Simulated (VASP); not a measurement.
# BN: surface energy

BN, slab, 20 atoms in the cell. PBE; PAW potentials N, B (PBE set).

Crystal: BN, F-43m; Vacuum (Å): 12; k-point spacing in the plane (1/Å): 0.35; Face: (1 1 0); Atomic planes: 10; Free planes on each face: all; Starting cell: bulk cell relaxed first with the same functional.

## Input

INCAR.step1:
```
ALGO = Normal
EDIFF = 1E-7
ENCUT = 600
GGA = PE
ISMEAR = 0
KPAR = 8
LASPH = True
LCHARG = False
LREAL = False
LWAVE = False
NELM = 120
PREC = Accurate
SIGMA = 0.05
```

INCAR.step3, as INCAR.step1 but for:
```
+ DIPOL = 0.5 0.5 0.5
+ EDIFFG = -0.005
+ IBRION = 2
+ IDIPOL = 3
+ ISIF = 2
+ LDIPOL = True
+ LVACPOTAV = True
+ LVHAR = True
+ NSW = 80
```

KPOINTS.step1:
```
Automatic mesh
0
Gamma
  8 5 41
  0 0 0
```

KPOINTS.step2:
```
Automatic mesh
0
Gamma
  8 5 1
  0 0 0
```

POSCAR.step1:
```
BN
1.0
    2.5629243589      0.0000000000      0.0000000000
    0.0000000000      3.6245223877      0.0000000000
    1.2814621795      1.8122611939      1.2814621795
N B
1 1
Direct
    0.5000000000      0.2500000000      0.0000000000
    0.0000000000      0.0000000000      0.0000000000
```

POSCAR.step2:
```
BN
1.0
    2.5629243589      0.0000000000      0.0000000000
    0.0000000000      3.6245223877      0.0000000000
    0.0000000000      0.0000000000     23.5331596146
N B
10 10
Direct
    0.7500000000      0.5000000000      0.2549593891
    0.2500000000      0.0000000000      0.3094128583
    0.7500000000      0.5000000000      0.3638663273
    0.2500000000      0.0000000000      0.4183197964
    0.7500000000      0.5000000000      0.4727732655
    0.2500000000      0.0000000000      0.5272267345
    0.7500000000      0.5000000000      0.5816802036
    0.2500000000      0.0000000000      0.6361336727
    0.7500000000      0.5000000000      0.6905871417
    0.2500000000      0.0000000000      0.7450406109
    0.2500000000      0.2500000000      0.2549593891
    0.7500000000      0.7500000000      0.3094128583
    0.2500000000      0.2500000000      0.3638663273
    0.7500000000      0.7500000000      0.4183197964
    0.2500000000      0.2500000000      0.4727732655
    0.7500000000      0.7500000000      0.5272267345
    0.2500000000      0.2500000000      0.5816802036
    0.7500000000      0.7500000000      0.6361336727
    0.2500000000      0.2500000000      0.6905871417
    0.7500000000      0.7500000000      0.7450406109
```

Commands (each step's output is kept before the next begins):
```
cat potpaw_PBE.64/N/POTCAR potpaw_PBE.64/B/POTCAR > POTCAR
cp INCAR.step1 INCAR
cp KPOINTS.step1 KPOINTS
cp POSCAR.step1 POSCAR
mpirun -np 8 vasp_std > vasp.out
rm WAVECAR CHG
cp KPOINTS.step2 KPOINTS
cp POSCAR.step2 POSCAR
mpirun -np 8 vasp_std > vasp.out
rm WAVECAR CHG
cp INCAR.step3 INCAR
mpirun -np 8 vasp_std > vasp.out
```

## Result

- Surface energy (J/m²): 2.78
- Surface energy, atoms not relaxed (J/m²): 4.63

Ionisation potential: 6.66 eV on both faces.

Electron affinity: 4.16 eV on both faces.

Spacings from the top against the bulk: -12.1 %, +4.0 %, -0.7 %.

Limits: The face is cut as in the bulk; no reconstruction is tried; band edges are those on the mesh, and even and odd meshes hold different points.

VASP 6.6.1 took 499 s on 8 cores (AMD EPYC 9R45 (Zen 5)), a shared host.
